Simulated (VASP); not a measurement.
TePt:

```xyz
2
Lattice="3.9549 0.0000 0.0000 -1.9774 3.4250 0.0000 0.0000 0.0000 3.8598" Properties=species:S:1:pos:R:3 pbc="T T T"
Pt    0.0000    0.0000    0.0000
Te    1.9774    1.1417    1.9299
```

Measurements of this composition are mostly on another form, of space group No. 166.

Base run:

```yaml
Program: VASP 6.6.1
Functional: PBE
Potentials_or_basis: VASP PAW PBE potentials, release 64 (Pt, Te)
Cutoff: 520 eV
k_mesh: 6 × 6 × 5
Occupations: gaussian, width 0.05 eV
Spin: collinear spin, zero start
Starting_moments: "[0.0, 0.0] μB"
Hubbard_terms: Pt d U = 4 eV
```

Its results: band gap on the k mesh none (metal or under the smearing width); pressure -12.5 GPa; net moment 0.00 μB per cell.

Question: The run is repeated on the same cell with these changes: hubbard terms from Pt d U = 4 eV to Pt d U = 7 eV; further incar settings from ALGO = Fast; EDIFF = 1e-07; NBANDS = 19 to ALGO = Normal; EDIFF = 1e-07; NBANDS = 19. What comes out?

Answer: Band gap on the k mesh none (metal or under the smearing width); pressure -13.5 GPa; net moment 0.00 μB per cell.

Caveats: the U is typed as a test and isn't derived for this compound.

Not every run made on this cell is shown here.

Timing: of two timed runs behind this (PBE+U single point; inputs of 2 atoms), the shorter took 40 s of wall time and the longer 45 s, on one MPI rank of Intel Xeon Platinum 8488C (Sapphire Rapids). Launch command: `mpirun -np 1 vasp_std > vasp.out`. The hosts were shared with other jobs, which can slow a run.
